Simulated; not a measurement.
**ZrS2 (CdI2 type): a single-point run**

Wanted: a converged single-point run for ZrS2 (CdI2 type), and a check of what comes out. The structure is shown as the input types it.

Program: an electronic-structure code. Level of theory: DFT PBE, scalar-relativistic, plane waves, PAW. These are calculated values, not measurements.

1 further run of the same task is left out (set aside as unsound or not needed).

## 1. Starting point

It takes space group P-3m1 (No. 164, trigonal). The conventional cell has a = 3.685 Å, b = 3.685 Å, c = 6.758 Å, α = 90.00°, β = 90.00°, γ = 120.00°. Zr (site symmetry -3m) has 6 S at 2.57 Å as nearest neighbours. S (site symmetry 3m) has 3 Zr at 2.57 Å as nearest neighbours.

Structure file:

```cif
data_structure
_symmetry_space_group_name_H-M 'P 1'
_symmetry_Int_Tables_number 1
_cell_length_a 3.6852
_cell_length_b 3.6852
_cell_length_c 6.7578
_cell_angle_alpha 90.000
_cell_angle_beta 90.000
_cell_angle_gamma 120.000
_cell_volume 79.48
loop_
_atom_site_label
_atom_site_type_symbol
_atom_site_fract_x
_atom_site_fract_y
_atom_site_fract_z
_atom_site_occupancy
Zr1 Zr 0.00000 0.00000 0.00000 1
S1 S 0.33333 0.66667 0.21432 1
S2 S 0.66667 0.33333 0.78568 1
```

## 2. The calculation

Input file input.yaml:

```yaml
crystal:
  lattice:
    - [3.68518208201, 0.0, 0.0]
    - [-1.842591041005, 3.191461300592, 0.0]
    - [0.0, 0.0, 6.7578046356]
  atoms:
    - { symbol: Zr, position: [0.0, 0.0, 0.0] }
    - { symbol: S, position: [0.3333333333333, 0.6666666666667, 0.2143236176] }
    - { symbol: S, position: [0.6666666666667, 0.3333333333333, 0.7856763824] }
basis:
  ecutwfc: 420
  ecutrho_ratio: 4
kpoints:
  mp_grid: { grid: [10, 10, 6] }
hamiltonian:
  xc: pbe
scf:
  occupations: { method: gaussian, width: 0.05 }
  mixing: { algorithm: broyden, beta: 0.95, ndim: 1, preconditioner: none }
  max_iter: 100
output:
  forces: true
  stress: true
```

Started as:

```bash
dft run input.yaml --threads 2 --pin off --max-ram 2662MiB --backend cpu --events-out ev --progress --plain --runs-dir out
```

What happens when this is run?

The program finished normally. Convergence says nothing about whether the input makes sense.

The suspect setting: scf.mixing.algorithm is broyden; scf.mixing.beta is 0.95; scf.mixing.ndim is 1; scf.mixing.preconditioner is none. What could go wrong: mixing too aggressive. Here it converged all the same; such a setting changes the road, not the converged state. Several mixing settings were changed at once, so this run can't tell how much each is to blame.

To check: delete scf.mixing.algorithm, scf.mixing.beta, scf.mixing.ndim and scf.mixing.preconditioner (the default then holds).

Cost: one of the runs behind this, the PBE single point (3 atoms in its input), took 20 s on 2 threads of Arm Neoverse V2, with a peak memory of 0.48 GiB. The host was shared, so the time is rough. The program was a development build.
